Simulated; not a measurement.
# What DFT gives for CaZn

```
Zn Ca
1.0
     1.77301    3.07094    0.00000
    -1.77301    3.07094    0.00000
     0.00000    0.00000    3.47240
Zn Ca
1 1
Direct
  0.00000 0.00000 0.00000
  0.33330 0.33340 0.50000
```

Single point with PBE, no spin polarisation. Cutoff 420 eV, PAW datasets, 11×11×10 Γ-centred k mesh, fermi-dirac filling (width 0.1 eV).

- At the Fermi level: It is a metal, with about 0.9 states/eV a cell as the mean within 0.25 eV of the Fermi level.
- Stress: The pressure is 25.9 GPa (compression positive), so with the atoms held at these fractions the cell would first expand. The principal stresses 24.1, 24.1, 29.4 GPa differ, so its shape would change too.
- Contacts: Zn–Ca at 2.68 Å: least valence density 0.20 e/Å³ and ELF 0.12 there. These are pseudo-fields; inside the PAW spheres they differ from the all-electron ones.
- Charges: Bader charges in e: Ca +1.06, Zn -1.06. In the mean Ca gives up most and Zn takes most.

Origin: a known structure type with other elements, at an estimated volume, so it need not be a known compound. Caveats: atoms or cell far from equilibrium.

The run behind this (2 atoms in its input) needed 15 s (wall time) on one thread (processor not recorded). The program was a development build.
